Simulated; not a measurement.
# Rb2S (Fm-3m): how far a G0W0 gap depends on its settings, part 2 of 2

Plane waves. The steps go on from the part before.

**4. From PBE, 60 empty bands, 80 eV, plasmon_pole_fit_frequency 5**

input.yaml reads:

```yaml
crystal:
  lattice:
    - [0.0, 3.8844790087, 3.8844790087]
    - [3.8844790087, 0.0, 3.8844790087]
    - [3.8844790087, 3.8844790087, 0.0]
  atoms:
    - { symbol: S, position: [0.0, 0.0, 0.0] }
    - { symbol: Rb, position: [0.25, 0.25, 0.25] }
    - { symbol: Rb, position: [0.75, 0.75, 0.75] }
kpoints:
  mp_grid: { grid: [2, 2, 2] }
hamiltonian:
  xc: pbe
scf:
  occupations: { method: fixed }
gw:
  n_empty_bands: 60
  ecut_chi: 80
  qp_bands: [v1, c1]
  qp_kpoints: band_edges
  screening: { model: godby_needs }
  plasmon_pole_fit_frequency: 5
```

Run with:

```console
dft run input.yaml --threads 4 --pin off --max-ram 3686MiB --backend cpu --events-out ev --progress --plain --runs-dir out
```

Log:

```text
Warning: RAYON_NUM_THREADS=4 ignored (pool sized by the plan → 4); use --threads N
Engine: dft, aarch64-unknown-linux-gnu
Pseudopotentials: kind: paw
Pseudopotential: S, paw, valence charge 6, recommended cutoff 420 eV (normal), S.paw
Pseudopotential: Rb, paw, valence charge 9, recommended cutoff 420 eV (normal), Rb.paw
Functional definition: PBE
  parameter kappa = 0.804
  parameter beta = 0.06672455060314922
  exchange = pbe_x(kappa = kappa, mu = beta*pi^2/3)
  correlation = pbe_c(beta = beta)
Crystal: 3 atoms, lattice volume = 117.227 Å³
Basis set: ecut = 420 eV, 2277 PW (Γ)
Bands: 16, of which v1, the nominal top of the filled ones, is band 12 counted from 1 (11 counted from 0)
Symmetry: 48 space group operations
Space group: Fm-3m (ITA 225), of the structure as read, at distance tolerance 4.9e-5 Å
k-points: 3 of 8
Non-local potential: S, projectors of the file, l = 0: 2, l = 1: 2, l = 2: 2
Non-local potential: Rb, projectors of the file, l = 0: 3, l = 1: 2, l = 2: 2
PAW form: soft (Blöchl's): semilocal exchange-correlation on the pseudo side does not see the compensation charge
PAW one-centre angular grid: S, 110 points (default); XC on 64 Gauss nodes
PAW one-centre angular grid: Rb, 110 points (default); XC on 64 Gauss nodes
Initial density: superposition of atomic densities (neutral atoms: chi_scale 0, normalization atom), corrected by the library's trained network
Initial wavefunctions: pseudopotential atomic-orbital guess
Functional: x = pbe(κ = 0.804, μ = 0.2195149727645171), c = pbe(β = 0.06672455060314922)
SCF iter   1: F=—  HF=-7439.733513 eV  |F-HF|=—  |Δ(HF+E_count)|=         —  Δρ=1.18e-3  dr2=5.25e-3  ethr=1.77e-3  ⟨swp⟩=6.0  Hψ=234  notcnv=0  defer=5
preconditioner: auto → none  [insulator: Δε(μ)=2.006 eV  Ē_g=12.090 eV  n_scr=14 (ndim 8)  ℏωp=15.3 eV  f_vac=0.125  ε∞_Penn≈2.6]
SCF iter   2: F=—  HF=-7439.733333 eV  |F-HF|=—  |Δ(HF+E_count)|=   1.80e-4  Δρ=7.64e-4  dr2=1.02e-3  ethr=2.19e-5  ⟨swp⟩=3.0  Hψ=97  notcnv=0  defer=5
SCF iter   3: F=—  HF=-7439.733238 eV  |F-HF|=—  |Δ(HF+E_count)|=   9.58e-5  Δρ=2.15e-4  dr2=7.91e-5  ethr=4.23e-6  ⟨swp⟩=2.0  Hψ=64  notcnv=0  defer=5
SCF iter   4: F=—  HF=-7439.733384 eV  |F-HF|=—  |Δ(HF+E_count)|=   1.46e-4  Δρ=3.41e-5  dr2=1.67e-6  ethr=3.29e-7  ⟨swp⟩=3.0  Hψ=88  notcnv=0  defer=5
iter 5 did not close the SCF: its close was put off for the readings that it lacked (scf_convergence_deferred on its scf_iter line)
SCF iter   5: F=-7439.733390 eV  HF=-7439.733390 eV  |F-HF|=2.66e-7  |Δ(HF+E_count)|=   6.06e-6  Δρ=7.19e-6  dr2=7.12e-8  ethr=6.95e-9  ⟨swp⟩=2.0  Hψ=83  notcnv=0  defer=5
SCF iter   6: F=-7439.733390 eV  HF=-7439.733390 eV  |F-HF|=5.22e-8  |Δ(HF+E_count)|=   2.94e-7  Δρ=1.94e-6  dr2=4.64e-9  ethr=2.97e-10  ⟨swp⟩=5.0  Hψ=253  notcnv=0
SCF 1 converged in 6 iterations: F = -7439.733390 eV  dr2 = 4.64e-9
NSCF: frozen V_eff on 3 k-points
G₀W₀ screening: q 1/3
G₀W₀ screening: q 2/3
G₀W₀ screening: q 3/3
G₀W₀ self-energy: k 1/3
G₀W₀ self-energy: k 2/3
G₀W₀ self-energy: k 3/3
NSCF: frozen V_eff on 1 k-points
NSCF: frozen V_eff on 1 k-points
SCF converged after 6 iterations
Free energy (F): -7439.733390 eV
Harris-Foulkes:  -7439.733390 eV  (|F-HF|=5.22e-8)
Internal energy: -7439.733390 eV  (E = F + TS)
E sigma→0 (E₀):  -7439.733390 eV
Fermi energy:    3.263603 eV
--- Per-component energies (eV) ---
  E_band       = -172.493560
  E_kinetic    = 493.626615
  E_local      = -1294.039342  (includes V_loc(G=0)·N_el)
  E_nonlocal   = 374.511185
  E_hartree    = 347.875239
  E_xc         = -360.065792
  E_vxc        = -363.581440  (∫ρ·V_xc dr)
  E_paw        = -5836.209368  (= ΣΔE_a)
  E_vpaw       = -78.760739  (= ΣTr[D̂ρ^β])
  E_aug_tail   = -0.000000  (compensation charges beyond the density's cutoff)
  E_ewald      = -1165.431927
  E_smearing   = -0.000000  (= −TS)
  E_closure    = 0.000000  (closes the sum)
  Σ components = -7439.733390   (vs F -7439.733390, Δ=0.00e0)
--- Band table (eV) ---
  k-point 0: bands = ["-23.0594", "-22.9460", "-7.3182", "-7.3182", "-7.3182", "-6.9437", "-6.9437", "-6.9437", "-6.3735", "2.8873", "2.8873", "2.8873", "5.2444", "7.9147", "7.9147", "9.8658"]
  k-point 1: bands = ["-23.0015", "-23.0014", "-7.5195", "-7.1843", "-7.1566", "-7.1566", "-7.1398", "-7.1398", "-5.9102", "2.7562", "3.0974", "3.0974", "7.3641", "7.9625", "8.5719", "8.5719"]
  k-point 2: bands = ["-23.0195", "-22.9820", "-7.8178", "-7.4210", "-7.4210", "-6.8818", "-6.8818", "-6.8304", "-5.9014", "2.4839", "3.2636", "3.2636", "6.4721", "7.9766", "8.9820", "9.0143"]
--- G₀W₀: ω_p = 5.0000 eV, 8 q-points, 60 empty bands' worth ---
  eigenvalues of the whole cell's RPA ε∞ on this k-mesh (on a slab, of 1 + 4πα/V) = 3.4871, 3.4871, 3.4871; static W/v taken at q = 0 is 0.286770
  GN-PPA: 58894/270661 pairs with Re ω̃² < 0 across q-mesh
  bands read: the sum over 72 bands ends inside a degenerate multiplet in 1 slot, whose members it reads at an even weight; the widest, k=0: bands 72 to 73 (counted from 1) at 1/2 each
  gw.qp_kpoints: band_edges: 3 of 3 stored k-points solved, in 1 pass; an edge of the gap read off the rows below is read off those points alone
    ik  band        ε_KS         Σx   Σc(E_QP)       V_xc       Z   E_QP_lin       E_QP  E_QP is
     0    12      2.8873   -16.2651     2.7412   -12.7851  0.7319     2.1390     2.1485  root
     0    13      5.2444    -3.6056    -2.9611    -6.9952  0.7892     5.6759     5.6729  root
     1    12      3.0974   -16.8547     2.7698   -13.3777  0.7314     2.3816     2.3903  root
     1    13      7.3641    -3.8084    -2.9926    -7.2114  0.7719     7.7761     7.7744  root
     2    12      3.2636   -17.2507     2.7719   -13.7920  0.7318     2.5688     2.5768  root
     2    13      6.4721    -2.8667    -2.8963    -6.1471  0.7902     6.8588     6.8563  root
```

Run time: 2.2 s. Hardware: 4 threads of Arm Neoverse N1, shared host; peak memory 0.35 GiB.

With 60 empty bands and 80 eV for the screening, the 2×2×2 mesh shows 1.98 eV for PBE and 3.10 eV for the quasiparticles (+1.12 eV). The renormalisation factors Z of the two edge bands lie between 0.73 and 0.79.

**5. From LDA, 2 empty bands, 80 eV**

input.yaml, as its differences from that of step 4:

```diff
@@ -12,3 +12,3 @@
 hamiltonian:
-  xc: pbe
+  xc: lda
 scf:
@@ -16,3 +16,3 @@
 gw:
-  n_empty_bands: 60
+  n_empty_bands: 2
   ecut_chi: 80
@@ -20,3 +20,2 @@
   qp_kpoints: band_edges
-  screening: { model: godby_needs }
-  plasmon_pole_fit_frequency: 5
+  screening: { model: contour_deformation }
```

Run with:

```console
dft run input.yaml --threads 4 --pin off --max-ram 3686MiB --backend cpu --events-out ev --progress --plain --runs-dir out
```

Log:

```text
Warning: RAYON_NUM_THREADS=4 ignored (pool sized by the plan → 4); use --threads N
[... 4 set-up lines as earlier in the session ...]
Functional definition: SPW92
  exchange = slater_x
  correlation = pw_c
Crystal: 3 atoms, lattice volume = 117.227 Å³
Basis set: ecut = 420 eV, 2277 PW (Γ)
Bands: 16, of which v1, the nominal top of the filled ones, is band 12 counted from 1 (11 counted from 0)
[... 2 set-up lines as earlier in the session ...]
k-points: 3 of 8
[... 9 set-up lines as earlier in the session ...]
Functional: x = slater, c = lda
SCF iter   1: F=—  HF=-7214.154419 eV  |F-HF|=—  |Δ(HF+E_count)|=         —  Δρ=4.00e-3  dr2=1.53e-2  ethr=1.77e-3  ⟨swp⟩=5.7  Hψ=226  notcnv=0  defer=5
preconditioner: auto → none  [insulator: Δε(μ)=1.585 eV  Ē_g=11.787 eV  n_scr=14 (ndim 8)  ℏωp=15.3 eV  f_vac=0.125  ε∞_Penn≈2.7]
SCF iter   2: F=—  HF=-7214.151814 eV  |F-HF|=—  |Δ(HF+E_count)|=   2.61e-3  Δρ=1.99e-3  dr2=3.12e-3  ethr=6.39e-5  ⟨swp⟩=2.3  Hψ=94  notcnv=0  defer=5
SCF iter   3: F=—  HF=-7214.151102 eV  |F-HF|=—  |Δ(HF+E_count)|=   7.12e-4  Δρ=9.46e-4  dr2=8.00e-4  ethr=1.30e-5  ⟨swp⟩=2.0  Hψ=67  notcnv=0  defer=5
SCF iter   4: F=—  HF=-7214.150929 eV  |F-HF|=—  |Δ(HF+E_count)|=   1.73e-4  Δρ=4.32e-5  dr2=2.13e-6  ethr=3.34e-6  ⟨swp⟩=2.0  Hψ=58  notcnv=0  defer=5
iter 5 did not close the SCF: its close was put off for the readings that it lacked (scf_convergence_deferred on its scf_iter line)
SCF iter   5: F=-7214.150931 eV  HF=-7214.150931 eV  |F-HF|=4.32e-8  |Δ(HF+E_count)|=   1.92e-6  Δρ=1.39e-5  dr2=9.90e-8  ethr=8.89e-9  ⟨swp⟩=2.0  Hψ=84  notcnv=0  defer=4
SCF iter   6: F=-7214.150931 eV  HF=-7214.150931 eV  |F-HF|=1.23e-9  |Δ(HF+E_count)|=   4.45e-8  Δρ=1.75e-6  dr2=2.37e-9  ethr=4.13e-10  ⟨swp⟩=4.0  Hψ=213  notcnv=0
SCF 1 converged in 6 iterations: F = -7214.150931 eV  dr2 = 2.37e-9
NSCF: frozen V_eff on 3 k-points
G₀W₀ screening: q 1/3
G₀W₀ screening: q 2/3
G₀W₀ screening: q 3/3
G₀W₀ self-energy: k 1/3
G₀W₀ self-energy: k 2/3
G₀W₀ self-energy: k 3/3
NSCF: frozen V_eff on 1 k-points
NSCF: frozen V_eff on 1 k-points
SCF converged after 6 iterations
Free energy (F): -7214.150931 eV
Harris-Foulkes:  -7214.150931 eV  (|F-HF|=1.23e-9)
Internal energy: -7214.150931 eV  (E = F + TS)
E sigma→0 (E₀):  -7214.150931 eV
Fermi energy:    2.955253 eV
--- Per-component energies (eV) ---
  E_band       = -178.414200
  E_kinetic    = 493.342124
  E_local      = -1302.338268  (includes V_loc(G=0)·N_el)
  E_nonlocal   = 383.906009
  E_hartree    = 346.566896
  E_xc         = -355.002004
  E_vxc        = -361.334817  (∫ρ·V_xc dr)
  E_paw        = -5615.889475  (= ΣΔE_a)
  E_vpaw       = -85.122245  (= ΣTr[D̂ρ^β])
  E_aug_tail   = -0.000001  (compensation charges beyond the density's cutoff)
  E_ewald      = -1165.431927
  E_core_change = 0.695716  (= ΣΔE_core)
  E_smearing   = -0.000000  (= −TS)
  E_closure    = -0.000000  (closes the sum)
  Σ components = -7214.150931   (vs F -7214.150931, Δ=0.00e0)
--- Band table (eV) ---
  k-point 0: bands = ["-23.2735", "-23.1563", "-7.5398", "-7.5398", "-7.5398", "-7.1465", "-7.1465", "-7.1465", "-6.6463", "2.5610", "2.5610", "2.5610", "4.6225", "7.4172", "7.4172", "9.3813"]
  k-point 1: bands = ["-23.2137", "-23.2135", "-7.7596", "-7.4013", "-7.3707", "-7.3707", "-7.3530", "-7.3530", "-6.1510", "2.3991", "2.7825", "2.7825", "6.8067", "7.3673", "8.0705", "8.0705"]
  k-point 2: bands = ["-23.2323", "-23.1935", "-8.0662", "-7.6482", "-7.6482", "-7.0815", "-7.0815", "-7.0276", "-6.1483", "2.1113", "2.9553", "2.9553", "5.9120", "7.4222", "8.4480", "8.5070"]
--- G₀W₀: contour deformation, 5 samples at zero and on the imaginary axis and 1 off it, 8 q-points, 2 empty bands' worth ---
  eigenvalues of the whole cell's RPA ε∞ on this k-mesh (on a slab, of 1 + 4πα/V) = 3.2805, 3.2805, 3.2805; static W/v taken at q = 0 is 0.304831
  bands read: the sum over 14 bands ends inside a degenerate multiplet in 1 slot, whose members it reads at an even weight; the widest, k=0: bands 14 to 15 (counted from 1) at 1/2 each
  gw.qp_kpoints: band_edges: 3 of 3 stored k-points solved, in 1 pass; an edge of the gap read off the rows below is read off those points alone
  `?` marks the rows in doubt; gw_qp.tsv's column doubts and the gw_qp event give each row's grounds
    ik  band        ε_KS         Σx   Σc(E_QP)       V_xc       Z   E_QP_lin       E_QP  E_QP is
     0    12      2.5610   -16.1663     2.7425   -12.9140  0.6911     2.0310     2.0512  root
     0    13      4.6225    -3.6956    -2.4085    -7.6476  0.7638     6.4173     6.1660  root ?
     1    12      2.7825   -16.7991     2.7436   -13.5313  0.6956     2.2377     2.2584  root
     1    13      6.8067    -3.9418    -2.5722    -7.8386  0.6861     8.2305     8.1313  root
     2    12      2.9553   -17.2165     2.7272   -13.9587  0.6996     2.4040     2.4247  root
     2    13      5.9120    -2.8786    -2.4055    -6.6790  0.7574     7.4997     7.3068  root ?
```

It took 1.4 s on 4 threads of Arm Neoverse N1, shared host; peak memory 0.3 GiB.

The run ends with 3.74 eV on its mesh, which is not to be quoted. So few empty bands can't build the screening or the self-energy.

**6. Results**

What follows sums up all 2 parts.

| start | potentials | frequencies | empty bands | cutoff (eV) | mesh | Kohn-Sham gap (eV) | G0W0 gap (eV) |
| --- | --- | --- | --- | --- | --- | --- | --- |
| HSE06 | PAW | pole | 60 | 80 | 2×2×2 | 2.92 | 3.67 |
| PBE | PAW | full | 15 | 60 | 2×2×2 | 1.98 | 3.02 |
| PBE | PAW | pole at 5 eV | 60 | 80 | 2×2×2 | 1.98 | 3.10 |

Gaps are those on each run's own mesh. Runs that failed or were set aside have no row.

Over the runs in the table the G0W0 gap on the mesh spans 3.02 to 3.67 eV, and the shift from the starting levels +0.75 to +1.12 eV; where more than one setting differs between two runs, no single one explains their difference. G0W0 here is at a finite number of bands, screening cutoff and k mesh, not at the basis limit.
